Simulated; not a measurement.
Level of theory: DFT PBE, scalar-relativistic, plane waves, PAW. Settings: cutoff 420 eV, Γ-centred meshes spaced at most about 0.3 Å⁻¹ (2π included), Gaussian smearing. No spin polarisation in the final relaxations.

Temperature and zero-point effects are left out.

Compare these two cells of BeH2, each relaxed at this level.

1.

```
CELL_PARAMETERS angstrom
3.63152 -6.27615 0.00000
3.63152 6.27615 0.00000
-0.01031 0.00000 4.08678
ATOMIC_POSITIONS crystal
Be 0.44823 0.88376 0.28973
Be 0.55314 0.43673 0.66300
Be 0.88376 0.44823 0.78973
Be 0.56203 0.11627 0.79061
Be 0.11627 0.56203 0.29061
Be 0.43673 0.55314 0.16300
H 0.55318 0.08724 0.13912
H 0.46524 0.91283 0.63853
H 0.22675 0.78351 0.20472
H 0.56556 0.77656 0.22736
H 0.77656 0.56556 0.72736
H 0.43474 0.21319 0.73176
H 0.53485 0.44662 0.31418
H 0.44662 0.53485 0.81418
H 0.78351 0.22675 0.70472
H 0.08724 0.55318 0.63912
H 0.91283 0.46524 0.13853
H 0.21319 0.43474 0.23176
```

2.

```
CELL_PARAMETERS angstrom
6.74950 0.00000 0.00000
-3.37475 5.84524 0.00000
0.00000 0.00000 4.15585
ATOMIC_POSITIONS crystal
Be 0.61147 0.00604 0.99372
Be 0.99396 0.60543 0.66038
Be 0.39457 0.38853 0.32705
Be 0.38853 0.99396 0.49372
Be 0.00604 0.39457 0.16038
Be 0.60543 0.61147 0.82705
H 0.48229 0.07837 0.80435
H 0.51771 0.92163 0.30435
H 0.83920 0.19358 0.00154
H 0.64561 0.83920 0.83487
H 0.16080 0.80642 0.50154
H 0.92163 0.40392 0.47102
H 0.07837 0.59608 0.97102
H 0.80642 0.64561 0.66820
H 0.35439 0.16080 0.33487
H 0.19358 0.35439 0.16820
H 0.59608 0.51771 0.13769
H 0.40392 0.48229 0.63769
```

Question: Which form is favoured at zero pressure, and by what margin per atom?

Answer: Cell 1 is lower, by 36 meV/atom. Cell 1 has space group Cc (No. 9), 10.3 Å³/atom and a gap of 5.31 eV on its mesh; cell 2 has space group P6_5 (No. 170), 9.1 Å³/atom and a gap of 6.06 eV. The lower one is the more open, so pressure narrows the difference. In cell 1, around Be on its first site lie 4 H at 1.42–1.44 Å; around Be on its second site lie 4 H at 1.43–1.44 Å; H on its first site is surrounded by 2 Be at 1.42–1.44 Å; 6 more sites not described. In cell 2, Be has 4 H at 1.42–1.43 Å; around H on its first site lie 2 Be at 1.43 Å; around H on its second site lie 2 Be at 1.42 Å. Both come from invented guesses. The part of the Crystallography Open Database at hand lists BeH2 in space group No. 72, which no cell shown has.

Kohn–Sham gaps at this level usually fall short of measured ones. With hydrogen, zero-point motion can shift such differences by 10 meV/atom or more. Cells relaxed within their symmetry can be saddle points.

Of two of the runs behind this (PBE cell relaxation; inputs of 18 atoms), the shorter needed 60 s of wall time and the longer 65 s, on one thread of Arm Neoverse V1 or Arm Neoverse V2. Launch command: `dft run input.yaml --threads 1 --pin off --max-ram 2560MiB --backend cpu --events-out ev --progress --plain --runs-dir out`. The hosts were shared with other jobs. The program was a development build.
